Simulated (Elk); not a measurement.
**Eigenvalues along a path: a virtual crystal with nuclear charges 48.21**

```
cell (Å)
  -1.8179 1.8179 1.8179
  1.8179 -1.8179 1.8179
  1.8179 1.8179 -1.8179
atom  nuclear charge  fractional position
  1  48.21  0.0000 0.0000 0.0000
```

The cell is a prototype at a set volume, not relaxed; it needn't be the stable phase.

Level of theory: DFT with PBE, scalar-relativistic, in Elk 11.2.3 (with local patches); a Γ-centred 15×15×15 k mesh, Fermi–Dirac smearing of 0.082 eV, R·Kmax = 7.5, lmax = 8, sphere radii Z=48.21 2.60 bohr, no spin polarisation. all-electron APW+lo with Dirac cores.

Fractional nuclear charges stand for the mean of neighbouring elements (virtual-crystal approximation).

Elk's basis wasn't converged run by run.

Path points, in fractions of the reciprocal vectors: Γ (0.000, 0.000, 0.000), H (0.500, -0.500, 0.500), N (0.000, 0.000, 0.500), P (0.250, 0.250, 0.250). The distance column jumps between branches of the path. Levels in eV from the Fermi level; bands 4 to 12, counted from the lowest band of the run. The gap is zero.

```
# k(1/Å) point b4 b5 b6 b7 b8 b9 b10 b11 b12
0.000 Γ -10.07 -10.07 -10.07 -9.56 -9.56 -8.56 14.51 14.51 14.51
0.173 - -10.07 -10.07 -10.05 -9.59 -9.57 -8.44 13.50 13.54 13.54
0.346 - -10.05 -10.05 -10.00 -9.65 -9.58 -8.05 11.77 11.77 11.77
0.518 - -10.00 -10.00 -9.91 -9.74 -9.61 -7.38 9.99 9.99 10.08
0.691 - -9.93 -9.93 -9.85 -9.81 -9.69 -6.44 8.32 8.32 8.63
0.864 - -9.98 -9.83 -9.83 -9.80 -9.70 -5.25 6.80 6.80 7.47
1.037 - -10.11 -9.95 -9.71 -9.71 -9.58 -3.82 5.48 5.48 6.59
1.210 - -10.22 -10.12 -9.57 -9.57 -9.48 -2.18 4.39 4.39 5.96
1.383 - -10.32 -10.27 -9.46 -9.46 -9.40 -0.35 3.57 3.57 5.50
1.555 - -10.38 -10.37 -9.37 -9.37 -9.35 1.56 3.06 3.06 5.00
1.728 H -10.40 -10.40 -9.33 -9.33 -9.33 2.89 2.89 2.89 4.32
1.903 - -10.38 -10.37 -9.39 -9.37 -9.33 1.98 2.38 3.06 5.25
2.077 - -10.31 -10.28 -9.54 -9.46 -9.32 0.81 1.34 3.58 6.22
2.252 - -10.23 -10.12 -9.74 -9.57 -9.30 -0.14 0.25 4.38 6.82
2.426 - -10.19 -9.96 -9.94 -9.66 -9.28 -0.84 -0.72 5.41 7.42
2.601 - -10.24 -10.15 -9.76 -9.67 -9.26 -1.49 -1.31 6.58 8.11
2.776 - -10.31 -10.27 -9.63 -9.62 -9.25 -1.99 -1.58 7.70 8.82
2.950 N -10.33 -10.31 -9.61 -9.57 -9.25 -2.16 -1.66 8.27 9.20
3.125 - -10.31 -10.30 -9.62 -9.57 -9.29 -3.67 0.09 8.46 9.34
3.299 - -10.27 -10.24 -9.64 -9.58 -9.42 -5.16 2.29 9.03 9.78
3.474 - -10.23 -10.16 -9.65 -9.60 -9.58 -6.40 4.70 9.92 10.48
3.648 - -10.17 -10.10 -9.77 -9.65 -9.58 -7.36 7.29 11.08 11.44
3.823 - -10.12 -10.07 -9.93 -9.62 -9.58 -8.04 10.03 12.42 12.60
3.998 - -10.09 -10.07 -10.04 -9.59 -9.58 -8.44 12.79 13.76 13.84
4.172 Γ -10.07 -10.07 -10.07 -9.56 -9.56 -8.56 14.51 14.51 14.51
4.348 - -10.08 -10.08 -10.03 -9.59 -9.59 -8.43 13.15 13.31 13.31
4.524 - -10.10 -10.10 -9.93 -9.60 -9.60 -8.03 10.83 11.28 11.28
4.700 - -10.13 -10.13 -9.80 -9.61 -9.61 -7.32 8.50 9.31 9.31
4.876 - -10.16 -10.16 -9.69 -9.61 -9.61 -6.33 6.37 7.51 7.51
5.053 - -10.18 -10.18 -9.64 -9.60 -9.60 -5.05 4.51 5.89 5.89
5.229 - -10.16 -10.16 -9.66 -9.58 -9.58 -3.52 2.98 4.45 4.45
5.405 - -10.12 -10.12 -9.76 -9.58 -9.58 -1.79 1.82 3.20 3.20
5.581 - -10.05 -10.05 -9.91 -9.57 -9.57 -0.12 1.26 2.17 2.17
5.669 P -10.00 -10.00 -10.00 -9.57 -9.57 0.16 1.74 1.74 1.74
5.757 - -10.09 -9.96 -9.96 -9.57 -9.57 0.06 1.36 1.36 2.69
5.933 - -10.22 -9.89 -9.89 -9.57 -9.57 -0.19 0.81 0.81 4.97
6.109 - -10.28 -9.87 -9.87 -9.55 -9.55 -0.29 0.54 0.54 7.44
6.285 - -10.22 -9.93 -9.93 -9.50 -9.50 -0.21 0.54 0.54 9.88
6.461 - -10.06 -10.04 -10.04 -9.45 -9.45 0.05 0.81 0.81 10.98
6.637 - -10.16 -10.16 -9.83 -9.40 -9.40 0.51 1.31 1.31 9.35
6.813 - -10.29 -10.29 -9.59 -9.37 -9.37 1.20 1.95 1.95 7.26
6.989 - -10.37 -10.37 -9.40 -9.34 -9.34 2.12 2.58 2.58 5.41
7.165 H -10.40 -10.40 -9.33 -9.33 -9.33 2.89 2.89 2.89 4.32
8.662 P -10.00 -10.00 -10.00 -9.57 -9.57 0.16 1.74 1.74 1.74
8.748 - -10.07 -10.01 -9.92 -9.57 -9.57 0.01 1.07 1.95 2.44
8.921 - -10.18 -10.07 -9.74 -9.58 -9.57 -0.61 -0.11 3.12 3.97
9.094 - -10.25 -10.17 -9.59 -9.57 -9.54 -1.14 -1.06 4.70 5.63
9.267 - -10.29 -10.27 -9.60 -9.57 -9.37 -1.75 -1.48 6.45 7.35
9.440 - -10.33 -10.31 -9.61 -9.57 -9.26 -2.11 -1.64 7.98 8.89
9.526 N -10.33 -10.31 -9.61 -9.57 -9.25 -2.16 -1.66 8.27 9.20
```

Timing: the Elk run behind this took 13 s of wall time on one thread of Arm Neoverse V2. Launch command: `OMP_NUM_THREADS=1 elk`. The host was shared with other jobs, which can slow a run.
